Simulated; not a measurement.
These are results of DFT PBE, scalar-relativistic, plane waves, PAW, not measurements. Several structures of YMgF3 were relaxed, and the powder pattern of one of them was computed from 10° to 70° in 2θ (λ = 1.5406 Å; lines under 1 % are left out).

Cu Kα1 powder pattern (kinematic, no thermal factors).
| 2θ (°) | relative intensity |
| --- | --- |
| 17.72 | 50 |
| 23.69 | 6 |
| 25.17 | 100 |
| 28.20 | 7 |
| 29.74 | 41 |
| 34.83 | 34 |
| 35.89 | 39 |
| 37.15 | 6 |
| 40.30 | 2 |
| 43.46 | 17 |
| 46.25 | 1 |
| 47.28 | 53 |
| 48.47 | 13 |
| 51.66 | 7 |
| 52.01 | 6 |
| 52.61 | 2 |
| 55.05 | 3 |
| 55.38 | 21 |
| 57.02 | 1 |
| 57.59 | 14 |
| 58.31 | 18 |
| 60.75 | 6 |
| 61.76 | 15 |
| 63.83 | 10 |
| 64.80 | 2 |

Question: Which structure gives it?
1.

```
Y Mg F
1.0
     4.51334    0.00000    0.00000
     0.00000    4.51334    0.00000
     0.00000    0.00000    4.51334
Y Mg F
1 1 3
Direct
  0.50000 0.50000 0.50000
  0.00000 0.00000 0.00000
  0.50000 0.50000 0.00000
  0.50000 0.00000 0.50000
  0.00000 0.50000 0.50000
```

2.

```
Y Mg F
1.0
     4.20635    0.00000    0.00000
     0.00000    3.72509    0.00000
    -2.12414    0.00000    5.86317
Y Mg F
1 1 3
Direct
  0.85957 0.00000 0.04422
  0.09521 0.50000 0.61897
  0.41235 0.00000 0.15502
  0.00658 0.50000 0.27563
  0.59089 0.50000 0.85446
```

3.

```
Y Mg F
1.0
     7.07133    0.00000    0.00000
     0.00000    7.07133    0.00000
     0.00000    0.00000    3.75336
Y Mg F
2 2 6
Direct
  0.00000 0.50000 0.50000
  0.50000 0.00000 0.50000
  0.50000 0.50000 0.00000
  0.00000 0.00000 0.00000
  0.87276 0.37276 0.00000
  0.62724 0.87276 0.00000
  0.50000 0.50000 0.50000
  0.12724 0.62724 0.00000
  0.37276 0.12724 0.00000
  0.00000 0.00000 0.50000
```

Answer: 3. Its strongest line, at 2θ = 25.17°, has d = λ/(2 sin θ) = 3.536 Å and is the (2 0 0) reflection of the conventional P4/mbm cell with a = 7.071 Å, c = 3.753 Å. The others have their strongest lines at 27.9° (1); 15.1° (2).

The cells needn't be stable.
